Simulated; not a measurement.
# CaZn2As2: the cost of one run

Program: an electronic-structure code. Level of theory: reference: DFT, PBE, plane waves, PAW. These are calculated values, not measurements.

1 further run of the same task is left out (for a known fault of the program).

### 1 The starting structure

The structure is trigonal, space group P-3m1 (No. 164). Conventional cell: a = 4.147 Å, b = 4.147 Å, c = 6.987 Å, α = 90.00°, β = 90.00°, γ = 120.00°. Ca (site symmetry -3m) has 6 As at 3.00 Å as nearest neighbours. Zn (site symmetry 3m) has 4 As at 2.51 to 2.59 Å as nearest neighbours. As (site symmetry 3m) has 4 Zn at 2.51 to 2.59 Å and 3 Ca at 3.00 Å as nearest neighbours.

Coordinates:

```cif
data_structure
_symmetry_space_group_name_H-M 'P 1'
_symmetry_Int_Tables_number 1
_cell_length_a 4.1472
_cell_length_b 4.1472
_cell_length_c 6.9866
_cell_angle_alpha 90.000
_cell_angle_beta 90.000
_cell_angle_gamma 120.000
_cell_volume 104.06
loop_
_atom_site_label
_atom_site_type_symbol
_atom_site_fract_x
_atom_site_fract_y
_atom_site_fract_z
_atom_site_occupancy
Ca1 Ca 0.00000 0.00000 0.00000 1
Zn1 Zn 0.33333 0.66667 0.63081 1
Zn2 Zn 0.66667 0.33333 0.36919 1
As1 As 0.33333 0.66667 0.25949 1
As2 As 0.66667 0.33333 0.74051 1
```

### 2 Reference

The input, input.yaml:

```yaml
crystal:
  lattice:
    - [4.147172759, 0.0, 0.0]
    - [-2.0735863795, 3.5915569631, 0.0]
    - [0.0, 0.0, 6.986578571]
  atoms:
    - { symbol: Ca, position: [0.0, 0.0, 0.0] }
    - { symbol: Zn, position: [0.3333333333, 0.6666666667, 0.6308142693] }
    - { symbol: Zn, position: [0.6666666667, 0.3333333333, 0.3691857307] }
    - { symbol: As, position: [0.3333333333, 0.6666666667, 0.2594943399] }
    - { symbol: As, position: [0.6666666667, 0.3333333333, 0.7405056601] }
kpoints:
  mp_grid: { grid: [6, 6, 4] }
hamiltonian:
  xc: pbe
scf:
  occupations: { method: fixed }
  n_extra_bands: 5
output:
  forces: true
  stress: true
  eigenvalues: true
```

Command:

```
$ dft run input.yaml --threads 4 --pin off --max-ram 4608MiB --backend cpu --events-out ev --progress --plain --runs-dir out
```

**Question.** How long does this run take on 4 threads of Arm Neoverse N1, shared host, and how much memory does it need?

About 3.6 s, with a peak of 0.51 GiB.
